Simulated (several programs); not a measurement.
## BeBr₂ (CdI2 type) from semi-empirical methods to plane-wave DFT

BeBr₂ (CdI2 type), relaxed with r2SCAN+rVV10 in the unnamed code, was computed with several methods. It is trigonal, P-3m1 (No. 164); conventional cell a = 3.485 Å, c = 6.100 Å, 21.39 Å³ an atom. Be has 6 Br at 2.43 Å; Br has 3 Be at 2.43 Å. The cell comes from a prototype generator: it can be a known phase or a hypothetical one. Spin polarisation is off.

Space group P-3m1 (No. 164). a = 3.485 Å, b = 3.485 Å, c = 6.100 Å, α = 90.00°, β = 90.00°, γ = 120.00°
```csv
atom,site,symmetry,x,y,z
Be,1a,-3m.,0.0000,0.0000,0.0000
Br,2d,3m.,0.3333,0.6667,0.2240
```

Gaps and times are for a single point on this cell; volume and bulk modulus come from each method's own relaxation or energy curve at fixed shape, which is too stiff where a cell has free coordinates or axes. Times are rough, from shared hosts (Arm Neoverse N1; NVIDIA H100 80GB HBM3), and each method has its own mesh and cell size. A double dagger marks a value from a curve with shape and coordinates held. PM6 (MOPAC), PM7 (MOPAC), GFN1-xTB (tblite), GFN2-xTB (tblite) treat a cluster of cells at its zone centre, which samples few k points: where these miss a band edge, the gap comes out too large for that reason alone. Gaps from k meshes are read at a limited set of points (mesh, symmetry points, PBE's band edges), so each method's own least gap may be somewhat smaller. xTB and the PM methods were fitted mostly to molecules, and can miss a solid's gap by electronvolts. Minimal bases can be far off for gaps. Times of the plane-wave ladder aren't listed, since it ran on unlike processors and cards. Curves at held shape can't give the bulk modulus of a layered or molecular crystal, so none is listed. GLLB-SC's gap includes the derivative discontinuity. G0W0 is at finite bands, cutoff and mesh. d marks a direct gap, i an indirect one (no mark: not told apart), a dash a value that wasn't computed or didn't pass its checks.

| method | kind | gap (eV) | own volume (Å³/atom) | bulk modulus (GPa) | atoms computed | processor time |
| --- | --- | --- | --- | --- | --- | --- |
| light PBE (260 eV and a coarse mesh) | light plane-wave | 4.25 i | 21.95‡ | – | 3 | 1.3 s |
| GFN1-xTB (tblite) | tight binding | 4.37 | 23.20‡ | – | cluster | – |
| GFN2-xTB (tblite) | tight binding | 6.17 | 23.22‡ | – | cluster | – |
| PBE | semilocal | 4.23 i | – | – | 3 | – |
| PBE/SZV (CP2K) | small basis | 3.43 i | – | – | 3 | – |
| PM7 (MOPAC) | semi-empirical | 9.86 | – | – | cluster | – |
| PBE/single zeta (GPAW) | small basis | 3.36 i | – | – | 3 | – |
| PM6 (MOPAC) | semi-empirical | 8.27 | – | – | cluster | – |
| PBE/DZVP (CP2K) | small basis | 4.35 i | – | – | 3 | – |
| r2SCAN | semilocal | 4.82 i | – | – | 3 | – |
| G0W0@r2SCAN (180 eV screening cutoff) | many-body | 6.29 | – | – | 3 | – |
| G0W0@PBE (260 eV screening cutoff) | many-body | 6.07 | – | – | 3 | – |
| GLLB-SC (GPAW) | model potential | 6.82 | – | – | 3 | – |

Against r2SCAN (4.82 eV) and with closed or daggered gaps left aside, the nearest gap at the points sampled is that of GFN1-xTB (tblite) (-0.45 eV) and the farthest that of PM7 (MOPAC) (+5.04 eV). r2SCAN is only a yardstick of convenience: semilocal gaps usually lie below measured ones, which GLLB-SC and hybrids aim to mend.

The runs are scalar-relativistic, without spin-orbit coupling.
